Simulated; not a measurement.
Computed with an electronic-structure code, DFT PBE, scalar-relativistic, plane waves, PAW. The final run on the 9-atom cell used 420 eV, a Γ-centred 6×6×6 mesh, 0.02 eV smearing and no spin polarisation.

The zero of energy is the elements' standard structures at the same level; no fitted shifts are applied. The references include grey tin.

**Question.** Propose a candidate for a trigonal narrow-gap semiconductor with formula HfSn₂Se₆, with a gap near 0.3 eV, a formation energy near −0.61 eV/atom and about 31 Å³ per atom, in a cell of 9 atoms.

**Answer.** HfSn₂Se₆, space group R-3 (No. 148). Hf has 6 Se at 2.72 Å; Sn is surrounded by 6 Se at 2.74 Å; Se has 1 Hf at 2.72 Å and 2 Sn at 2.74 Å.

```xyz
9
Lattice="3.3434 1.9303 7.1846 -3.3434 1.9303 7.1846 0.0000 -3.8607 7.1846" Properties=species:S:1:pos:R:3 pbc="T T T"
Hf    0.0000    0.0000    0.0000
Sn    0.0000    0.0000    7.1859
Sn    0.0000    0.0000   14.3678
Se   -2.2396    0.0162    8.7708
Se    1.1058   -1.9477    8.7708
Se    1.1338    1.9315    8.7708
Se    2.2396   -0.0162   12.7829
Se   -1.1338   -1.9315   12.7829
Se   -1.1058    1.9477   12.7829
```

- Volume per atom: 30.9 Å³
- Density: 5.3 g/cm³
- Formation energy: −0.613 eV/atom
- Gap on the 6×6×6 mesh of the 9-atom cell: 0.35 eV

The cell was found from a structure generator's guess, not taken from experiment. The answer needn't be unique; the calculation gave this one.

No dispersion correction is applied, so the spacing and binding between layers, chains or molecules are poorly described. Spin–orbit coupling, which can matter for Hf, is left out. Kohn–Sham gaps at this level usually fall short of measured ones. The reference form of Se is held partly by dispersion forces, which this level lacks. Small gaps are read on the mesh alone, and bands can cross between its points. A structure relaxed within its symmetry needn't be a true minimum. Another cell of HfSn2Se6 relaxed alike, in P-3m1, lies 60 meV/atom lower, so this cell isn't the stable form at this level.

Wall time of the runs with 9 atoms in the input, where recorded: PBE single point, 9.8 s; PBE cell relaxation (3 runs), 2.1 to 14 min each. They ran on one thread of Intel Xeon at 2.7 GHz. Launch command: `dft run input.yaml --threads 1 --pin off --max-ram 2560MiB --backend cpu --events-out ev --progress --plain --runs-dir out`. Each time covers all that its run computed. The hosts were shared, so the times are rough. The program was a development build.
